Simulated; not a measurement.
SbRh under compression and expansion

```
Rh Sb
1.0
     0.00000    2.95219    2.95219
     2.95219    0.00000    2.95219
     2.95219    2.95219    0.00000
Rh Sb
1 1
Direct
  0.00000 0.00000 0.00000
  0.25000 0.25000 0.25000
```

Conventional cell: a = 5.904 Å, b = 5.904 Å, c = 5.904 Å, α = 90.00°, β = 90.00°, γ = 90.00°. Around Rh (atom 1) lie 4 Sb at 2.56 Å. Sb (atom 2) is surrounded by 4 Rh at 2.56 Å.

The structure comes from a relaxation in the same program, started in the zincblende type, and has space group F-43m. Whether it is a known phase or the ground state wasn't checked.

No spin–orbit coupling, which matters for the heavy atoms here.

Levels of theory: DFT, PBE, all-electron LAPW, scalar-relativistic; DFT, PBE, PAW with the program's default frozen-core files, scalar-relativistic.

For LAPW: a Γ-centred 11×11×11 k mesh, Fermi–Dirac smearing of 0.08 eV, basis error target 0.25 meV/atom, no spin polarisation. PAW takes a cutoff of 420 eV at this cell. The runs share mesh, smearing and spin set-up. Plane-wave (PAW) pressures include the program's estimate of the Pulay term.

The cell above is scaled evenly, with fractional coordinates and shape held.

| V/V(cell) | V (Å³/atom) | P, LAPW (GPa) | P, PAW (GPa) | free energy over the lowest listed, PAW (meV/atom) |
| --- | --- | --- | --- | --- |
| 0.9405 | 24.199 | 6.36 | 6.35 | 28.6 |
| 0.9800 | 25.215 | ? | ? | ? |
| 1.0000 | 25.730 | 0.01 | 0.01 | 0.0 |
| 1.0200 | 26.244 | -1.67 | -1.67 | 2.7 |
| 1.0600 | 27.274 | -4.48 | -4.48 | 22.8 |

(1) Fill in the row V/V(cell) = 0.9800.

(2) What do Birch–Murnaghan fits to the pressures give?

Answers

(1) P, LAPW (GPa) = 1.90, P, PAW (GPa) = 1.89, free energy over the lowest listed, PAW (meV/atom) = 3.0.

(2) LAPW: V0 = 25.73 Å³/atom, B0 = 89 GPa, B0′ = 4.9; PAW: V0 = 25.73 Å³/atom, B0 = 89 GPa, B0′ = 4.9.

Time and hardware: 10 timed runs behind this (inputs of 2 atoms) needed 2.5 to 24 s of wall time each (median 16 s), on one thread (processor not recorded). Launch command: `dft run input.yaml --threads 1 --pin off --max-ram 2048MiB --backend cpu --events-out ev --progress --plain --runs-dir out`. The program was a development build.
